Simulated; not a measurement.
MgSe (wurtzite), relaxed with r2SCAN. The symmetry is P6_3mc (No. 186, hexagonal); conventional cell a = 4.223 Å, c = 6.812 Å, 26.30 Å³ an atom. Around Mg lie 4 Se at 2.57–2.58 Å; around Se lie 4 Mg at 2.57–2.58 Å.

The axes x, y and z are those of this cell:
```yaml
crystal:
  lattice:
    - [4.22281, 0.00000, 0.00000]
    - [-2.11140, 3.65706, 0.00000]
    - [0.00000, 0.00000, 6.81216]
  atoms:
    - { symbol: Mg, position: [0.33333, 0.66667, 0.99809] }
    - { symbol: Mg, position: [0.66667, 0.33333, 0.49809] }
    - { symbol: Se, position: [0.33333, 0.66667, 0.37691] }
    - { symbol: Se, position: [0.66667, 0.33333, 0.87691] }
```

Unstrained: The PBE gap is direct at Γ: 2.660 eV. The r2SCAN gap is direct at Γ: 3.352 eV. HSE06 gives a direct gap of 3.635 eV at Γ. Meshes: PBE 12×12×4, r2SCAN 12×12×4, HSE06 6×6×4. Strains are changes of length per length. After each strain the atoms were relaxed again with r2SCAN within the symmetry that the strain leaves, so tilts or polar shifts that break it weren't tested; points keep the names that they have in the unstrained zone. Note: simulated data, non-magnetic, for a generated structure that need not be the stable one.

Question: Apply uniaxial -5.0 % along z, other directions held. How far does the gap move, against the unstrained cell?

Answer: PBE: the gap goes from 2.660 to 2.659 eV (-0.001 eV). r2SCAN: the gap goes from 3.352 to 3.360 eV (+0.008 eV). HSE06: the gap goes from 3.635 to 3.640 eV (+0.005 eV). The r2SCAN energy rises by 15.5 meV an atom.

Question: Apply epitaxial +5.0 % in the xy plane, free normal strain -5.09 %. How far does the gap move, against the unstrained cell?

Answer: PBE: the gap goes from 2.660 to 2.094 eV (-0.566 eV). r2SCAN: the gap goes from 3.352 to 2.758 eV (-0.594 eV). HSE06: the gap goes from 3.635 to 3.029 eV (-0.606 eV). The r2SCAN energy rises by 31.2 meV an atom.

Question: Estimate what isotropic -4.0 % on every length does to the gap.

Answer: PBE: the gap goes from 2.660 to 3.218 eV (+0.558 eV). r2SCAN: the gap goes from 3.352 to 3.952 eV (+0.600 eV). HSE06: the gap goes from 3.635 to 4.239 eV (+0.604 eV). The r2SCAN energy rises by 66.2 meV an atom.

Question: Apply isotropic -5.0 % on every length. How far does the gap move, against the unstrained cell?

Answer: PBE: the gap goes from 2.660 to 3.369 eV (+0.709 eV). r2SCAN: the gap goes from 3.352 to 4.114 eV (+0.762 eV). HSE06: the gap goes from 3.635 to 4.400 eV (+0.765 eV). The r2SCAN energy rises by 106.8 meV an atom.

Spin-orbit coupling is left out.

The meshes of the hybrids are coarse, so their gaps aren't converged to the digits shown.

Wall-clock times with 4 atoms in the input: PBE single point (5 runs), 4.8 to 6.7 s each; r2SCAN single point (5 runs), 8.7 to 14 s each; HSE06 single point (5 runs), 2 to 2.5 min each. They ran on 4 threads of Intel Xeon at 2.7 GHz. Launch command: `dft run input.yaml --threads 4 --pin off --max-ram 4608MiB --backend cpu --events-out ev --progress --plain --runs-dir out`. Each time covers all that its run computed. The hosts were shared, so the times are rough. The program was a development build.
